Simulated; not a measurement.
## Pressure against volume in Hf2TaN4

The structure comes from a generated guess, relaxed at this level; another structure or a mixture of phases may lie lower.

Theory: DFT PBE, scalar-relativistic, plane waves, PAW. Plane waves to 420 eV, a 10×10×6 mesh through Γ for the 7-atom cell and 0.10 eV Gaussian smearing; no spin polarisation.

```xyz
7
Lattice="5.1375 -1.5825 0.0000 5.1375 1.5825 0.0000 -1.5505 0.0000 5.4122" Properties=species:S:1:pos:R:3 pbc="T T T"
Hf    1.9179    0.0000    1.2282
Hf    6.8067    0.0000    4.1840
Ta   -0.7753    0.0000    2.7061
N     0.1784    0.0000    4.5370
N     5.7634    0.0000    2.1000
N     8.5462    0.0000    0.8752
N     2.9612    0.0000    3.3122
```

The cell was set to several volumes, with shape and atoms relaxed at each where symmetry leaves them free. Pressure is positive in compression, and energies count from the lowest row. No row has a gap on its mesh.

| row | V (Å³/atom) | P (GPa) | ΔE (meV/atom) |
| --- | --- | --- | --- |
| 1 | 11.064 | 37.90 | 160.4 |
| 2 | 11.441 | 26.19 | 85.3 |
| 3 | 11.818 | ? | ? |
| 4 | 12.195 | 7.43 | 8.5 |
| 5 | 12.572 | -0.01 | 0.0 |
| 6 | 12.949 | -6.33 | 7.7 |
| 7 | 13.326 | -11.69 | 29.1 |
| 8 | 13.829 | -17.50 | 75.4 |

Question: Find B = −V·ΔP/ΔV from rows 4 and 6 and from rows 1 and 2, and from the two its slope B′ and its value B0 at zero pressure.

Answer: Rows 4 and 6 give −(12.195 + 12.949)/2 × (-6.33 − (7.43))/(12.949 − 12.195) = 229.4 GPa at a mean pressure of 0.55 GPa. Rows 1 and 2 give −(11.064 + 11.441)/2 × (26.19 − (37.90))/(11.441 − 11.064) = 349.5 GPa at a mean pressure of 32.05 GPa. So B′ = (349.5 − 229.4)/(32.05 − (0.55)) = 3.81 and B0 = 229.4 − 3.81 × (0.55) = 227.3 GPa. A third-order Birch–Murnaghan fit to all the energies gives B0 = 227.1 GPa and B′ = 4.2.

Question: Estimate the pressure and energy of row 3.

Answer: From row 5, V0 = 12.572 × (1 + (-0.01)/227.3) = 12.571 Å³/atom. Murnaghan's form P = (B0/B′)·[(V0/V)^B′ − 1] gives (227.3/3.81) × [(12.571/11.818)^3.81 − 1] = 15.83 GPa; the computed pressure is 16.12 GPa, so the estimate is off by -0.29 GPa. The work of compression from row 4, with the mean of the two pressures, gives ΔE = 8.5 + (15.83 + 7.43)/2 × (12.195 − 11.818)/160.2 × 1000 = 35.9 meV/atom (1 eV/Å³ = 160.2 GPa); the computed value is 35.9 meV/atom.

These runs have no spin–orbit coupling, which can matter for Hf and Ta. All volumes keep the k mesh of the relaxed cell. A later test with randomly moved atoms came back to the same energy, though modes that don't fit the test's cell weren't probed.

Wall times with 7 atoms in the input, where recorded: PBE cell relaxation (2 runs), 35 s to 5.8 min each; PBE fixed-volume relaxation (7 runs), 3.2 to 6.5 min each. They ran on one thread of Intel Xeon at 2.7 GHz. Launch command: `dft run input.yaml --threads 1 --pin off --max-ram 2560MiB --backend cpu --events-out ev --progress --plain --runs-dir out`. Each time covers all that its run computed. The hosts were shared, so the times are rough. The program was a development build.
